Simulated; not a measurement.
Input

```yaml
crystal:
  lattice:
    - [2.8953043781, 0.0, 0.0]
    - [-1.447652189, 2.5074071431, 0.0]
    - [0.0, 0.0, 9.2650696379]
  atoms:
    - { symbol: Ti, position: [0.0, 1.0, 0.0] }
    - { symbol: Ti, position: [0.0, 1.0, 0.5] }
    - { symbol: Ti, position: [0.3333333333, 0.6666666667, 0.25] }
    - { symbol: Ti, position: [0.6666666667, 0.3333333333, 0.75] }
hamiltonian:
  xc: pbesol
  pseudopotentials:
    kind: paw
    paw:
      Ti: "pseudopotentials/Ti.paw"
basis:
  ecutwfc: 420
  fft_grid_basis: typed
kpoints:
  mp_grid: { grid: [14, 14, 4], shift: [0, 0, 0] }
magnetization:
  spin_polarized: false
scf:
  occupations: { method: fermi_dirac, width: 0.1 }
  lower_state_search: "off"
output:
  stress: true
```

Output

```
Warning: the record states the generating functional pbe (its physics header spells it `PBE`), which answers neither for hamiltonian.xc's functional nor for the pbesol family's — results may be inconsistent (PPs are generated against a specific XC)
Engine: dft, x86_64-unknown-linux-gnu
Pseudopotentials: kind: paw
Pseudopotential: Ti, paw, valence charge 12, recommended cutoff 420 eV (normal) 
Functional definition: PBEsol
  exchange = pbesol_x
  correlation = pbesol_c
Crystal: 4 atoms, lattice volume = 67.262 Å³
Basis set: ecut = 420 eV, 1315 PW (Γ)
Bands: 29, of which v1, the nominal top of the filled ones, is band 24 counted from 1 (23 counted from 0)
Symmetry: 24 space group operations
Space group: P63/mmc (ITA 194), of the structure as read, at distance tolerance 4.1e-5 Å
k-points: 72 of 784
Non-local potential: Ti, projectors of the file, l = 0: 3, l = 1: 2, l = 2: 3, l = 3: 1
PAW form: soft (Blöchl's): semilocal exchange-correlation on the pseudo side does not see the compensation charge
PAW frozen core: Ti, regenerated for the run's functional, and the local potential with it (the file was generated under x = pbe(κ = 0.804, μ = 0.2195149727645171), c = pbe(β = 0.06672455060314922))
PAW one-centre angular grid: Ti, 590 points (default); XC on 64 Gauss nodes
Initial density: superposition of atomic densities (neutral atoms: chi_scale 0, normalization atom), corrected by the library's trained network
Initial wavefunctions: pseudopotential atomic-orbital guess
Functional: x = pbesol(κ = 0.804, μ = 0.12345679012345678), c = pbesol(β = 0.046)
SCF iter   1: F=—  HF=-9895.520304 eV  |F-HF|=—  |Δ(HF+E_count)|=         —  Δρ=8.69e-3  dr2=6.29e-2  ethr=1.77e-3  ⟨swp⟩=4.3  Hψ=8010  notcnv=0
SCF iter   2: F=—  HF=-9895.507727 eV  |F-HF|=—  |Δ(HF+E_count)|=   1.26e-2  Δρ=3.51e-3  dr2=9.51e-3  ethr=1.31e-4  ⟨swp⟩=2.6  Hψ=3283  notcnv=0
SCF iter   3: F=—  HF=-9895.505546 eV  |F-HF|=—  |Δ(HF+E_count)|=   2.18e-3  Δρ=7.12e-4  dr2=2.92e-4  ethr=1.98e-5  ⟨swp⟩=2.0  Hψ=2647  notcnv=0
SCF iter   4: F=—  HF=-9895.505510 eV  |F-HF|=—  |Δ(HF+E_count)|=   3.59e-5  Δρ=1.10e-4  dr2=8.49e-6  ethr=6.08e-7  ⟨swp⟩=2.0  Hψ=2675  notcnv=0
SCF iter   5: F=—  HF=-9895.505508 eV  |F-HF|=—  |Δ(HF+E_count)|=   2.66e-6  Δρ=2.67e-5  dr2=5.21e-7  ethr=1.77e-8  ⟨swp⟩=2.1  Hψ=2602  notcnv=0
SCF iter   6: F=-9895.505508 eV  HF=-9895.505508 eV  |F-HF|=8.01e-9  |Δ(HF+E_count)|=   1.06e-7  Δρ=6.10e-6  dr2=2.32e-8  ethr=2.08e-10  ⟨swp⟩=4.0  Hψ=6582  notcnv=0
SCF 1 converged in 6 iterations: F = -9895.505508 eV  dr2 = 2.32e-8
SCF converged after 6 iterations
Free energy (F): -9895.505508 eV
Harris-Foulkes:  -9895.505508 eV  (|F-HF|=8.01e-9)
Internal energy: -9895.299621 eV  (E = F + TS)
E sigma→0 (E₀):  -9895.402564 eV
Entropy (-TS):   -0.205886 eV (-51.472 meV/atom)
Fermi energy:    13.683302 eV
--- Per-component energies (eV) ---
  E_band       = -604.192670
  E_kinetic    = 1091.917690
  E_local      = -3181.073430  (includes V_loc(G=0)·N_el)
  E_nonlocal   = 37.648527
  E_hartree    = 1308.334679
  E_xc         = -387.497223
  E_vxc        = -486.946142  (∫ρ·V_xc dr)
  E_paw        = -4090.210176  (= ΣΔE_a)
  E_vpaw       = -682.409892  (= ΣTr[D̂ρ^β])
  E_aug_tail   = 0.000400  (compensation charges beyond the density's cutoff)
  E_ewald      = -4674.977626
  E_core_change = 0.557537  (= ΣΔE_core)
  E_smearing   = -0.205886  (= −TS)
  E_closure    = -0.000000  (closes the sum)
  Σ components = -9895.505508   (vs F -9895.505508, Δ=0.00e0)
--- Stress (GPa, compression-positive) ---
        0.065274       0.000000       0.000000
        0.000000       0.065274      -0.000000
        0.000000      -0.000000       0.008147
  P = ⅓ Tr σ = 0.0462 GPa (0.462 kbar)
```

Run time: the PBEsol equation of state behind this (4 atoms in its input) needed 2.3 s on 2 threads of Intel Xeon Platinum 8488C (Sapphire Rapids). The host was shared with other jobs. The program was a development build.
